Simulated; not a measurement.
# Structure search: one Si7P candidate

Level of theory: DFT PBE, scalar-relativistic, plane waves, PAW. Cutoff 420 eV, Gaussian smearing, Γ-centred meshes. Cell and atoms relax first on a coarse mesh, the cell is then made exact in the group found at 0.06 to 0.08 Å, and last on a converged mesh; the steps can't lower the symmetry of their start. No spin polarisation.

This trial cell of Si7P was written down by chemical analogy (R-3m, No. 166). Its size is a guess.

Space group R-3m:H (No. 166). a = 7.680 Å, b = 7.680 Å, c = 18.810 Å, α = 90.00°, β = 90.00°, γ = 120.00°
| atom | site | symmetry | x | y | z |
| --- | --- | --- | --- | --- | --- |
| Si | 6c | 3m | 0.3333 | 0.6667 | 0.1042 |
| Si | 18h | .m | 0.1667 | 0.8333 | 0.2708 |
| Si | 18h | .m | 0.1667 | 0.3333 | 0.8958 |
| P | 6c | 3m | 0.3333 | 0.6667 | 0.5867 |

Energies over the elements count from the elements' standard structures at the same level, with no fitted energy shifts. The references include black phosphorus.

**Question.** Which structure results?

**Answer.** The symmetry stays R-3m (No. 166). The volume per atom grows by 1.2 %, from 20.0 to 20.3 Å³. The shortest distance goes from 2.26 Å (Si–P) to 2.29 Å (Si–P). Conventional cell: a = 7.603 Å, c = 19.422 Å. Around Si on a site of symmetry 3m lie 4 Si at 2.34–2.39 Å; Si on a site of symmetry m has 4 Si at 2.34–2.39 Å; Si on a second site of symmetry m has 1 P at 2.29 Å and 3 Si at 2.34–2.37 Å; P is surrounded by 3 Si at 2.29 Å and 1 P at 2.74 Å.

```xyz
16
Lattice="3.8015 2.1948 6.4738 -3.8015 2.1948 6.4738 0.0000 -4.3896 6.4738" Properties=species:S:1:pos:R:3 pbc="T T T"
Si    0.0000    0.0000    8.5163
Si    0.0000    0.0000   10.9052
Si   -1.8940    1.0935   11.7511
Si    1.8940   -1.0935    7.6704
Si    0.0000   -2.1870   11.7511
Si    0.0000    2.1870    7.6704
Si    0.0000   -2.2107    4.4052
Si    1.9145    1.1053    4.4052
Si   -1.9145    1.1053    4.4052
Si    0.0000    2.2107   15.0163
Si   -1.9145   -1.1053   15.0163
Si    1.9145   -1.1053   15.0163
Si   -1.8940   -1.0935    7.6704
Si    1.8940    1.0935   11.7511
P     0.0000    0.0000   18.0499
P     0.0000    0.0000    1.3716
```

**Question.** How does it come out in energy, and is it a metal?

**Answer.**

| Quantity | Value |
| --- | --- |
| Energy over the elements | +0.03 eV/atom |
| Gap on the 6×6×6 mesh of the 16-atom cell | 0 eV (a metal) |

It can't be a ground state, since the elements alone are lower.

The last run used Gaussian smearing of 0.10 eV. The k mesh leaves some 4 meV/atom of noise in the energy of each metallic cell. The reference form of P is held partly by dispersion forces, which this level lacks. A structure relaxed within its symmetry needn't be a true minimum. Another cell of the same search, in P-3m1, lies 34 meV/atom lower, so this cell isn't the stable form at this level.

Run times: 3 of the runs behind this (PBE cell relaxation; inputs of 16 atoms) needed 30 s to 2.9 min of wall time each, on one thread of Intel Xeon Platinum 8488C (Sapphire Rapids). Launch command: `dft run input.yaml --threads 1 --pin off --max-ram 2560MiB --backend cpu --events-out ev --progress --plain --runs-dir out`. The hosts were shared with other jobs. The program was a development build.
